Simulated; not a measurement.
Computed with DFT PBE, scalar-relativistic, plane waves, PAW. All cells share a 420 eV cutoff and Γ-centred k meshes spaced at most about 0.3 Å⁻¹ (about 0.25 or finer for metals, 2π included). No spin polarisation.

Temperature and zero-point effects are left out.

Question: Which of these relaxed structures of Ta2PbO3 is the lowest in energy?
A. Space group P-6m2 (No. 187), hexagonal, a = 3.460 Å, c = 8.770 Å. Around Ta lie 3 O at 2.02 Å, 3 O at 2.40 Å, 1 Ta at 2.66 Å, 6 Ta at 3.46 Å, 3 O at 3.54 Å and 3 Pb at 3.65 Å; Pb has 6 O at 3.43 Å, 6 Pb at 3.46 Å and 6 Ta at 3.65 Å; O on a site of symmetry 3m has 3 Ta at 2.02 Å, 3 O at 2.56 Å, 1 O at 3.19 Å and 3 Pb at 3.43 Å; around O on a site of symmetry -6m2 lie 6 Ta at 2.40 Å and 6 O at 2.56 Å.
B. Space group Pm (No. 6), monoclinic, a = 3.804 Å, b = 8.353 Å, c = 5.715 Å, β = 104.3°. Ta on its first site is surrounded by 5 O at 2.07–2.13 Å, 1 Ta at 2.77 Å, 2 Ta at 3.01–3.02 Å, 2 Pb at 3.19–3.29 Å and 1 O at 3.21 Å; Ta on its second site is surrounded by 5 O at 2.08–2.14 Å, 1 Ta at 2.77 Å, 2 Ta at 3.01–3.02 Å, 2 Pb at 3.20–3.26 Å and 1 O at 3.21 Å; around Pb on its first site lie 2 Pb at 3.03–3.06 Å, 2 O at 3.16 Å, 4 Ta at 3.19–3.20 Å, 1 Pb at 3.39 Å and 4 O at 3.43–3.46 Å; O on a site of symmetry 1 has 3 Ta at 2.07–2.09 Å, 3 O at 2.57–2.66 Å, 2 O at 3.00–3.03 Å, 1 O at 3.21 Å and 3 Pb at 3.25–3.43 Å; 4 more sites not described.
C. Space group P-3m1 (No. 164), trigonal, a = 3.649 Å, c = 7.669 Å. Around Ta lie 7 O at 2.14–2.29 Å, 3 Ta at 2.76 Å and 3 Pb at 3.62 Å; Pb has 6 O at 3.32 Å, 6 Ta at 3.62 Å and 6 Pb at 3.65 Å; O on a site of symmetry 3m has 4 Ta at 2.14–2.16 Å, 3 O at 2.46 Å, 3 O at 3.30 Å and 3 Pb at 3.32 Å; O on a site of symmetry -3m is surrounded by 6 Ta at 2.29 Å and 6 O at 2.46 Å.
D. Space group P6/mmm (No. 191), hexagonal, a = 6.651 Å, c = 2.957 Å. Around Ta lie 3 O at 1.92 Å, 2 Ta at 2.96 Å, 6 O at 3.53 Å, 3 Ta at 3.84 Å and 3 Pb at 3.84 Å; Pb is surrounded by 2 Pb at 2.96 Å, 6 O at 3.33 Å and 6 Ta at 3.84 Å; O has 2 Ta at 1.92 Å, 2 O at 2.96 Å, 4 O at 3.33 Å and 2 Pb at 3.33 Å.

Answer: B. The next of these, C, lies 121 meV/atom higher. Counting O atoms around Pb and Ta (those within 1.25 times the shortest such distance or 1.15 times the sum of covalent radii; a plus sign parts nearer from farther groups; the shortest distance is added where it is long for a bond): B has Ta 5, Pb 6 from 3.2 Å; C has Ta 7, Pb 6+2 from 3.3 Å; A has Ta 3+3, Pb 6 from 3.4 Å; D has Ta 3, Pb 6 from 3.3 Å. Origin: A, C and D, invented; B, invented, then shaken at random and relaxed again.

For metals, differences of a few meV/atom aren't resolved. These runs have no spin–orbit coupling, which can matter for Pb and Ta. Cells relaxed within their symmetry can be saddle points. Some types were kept out of the candidates beforehand, so the set may lack a known form.
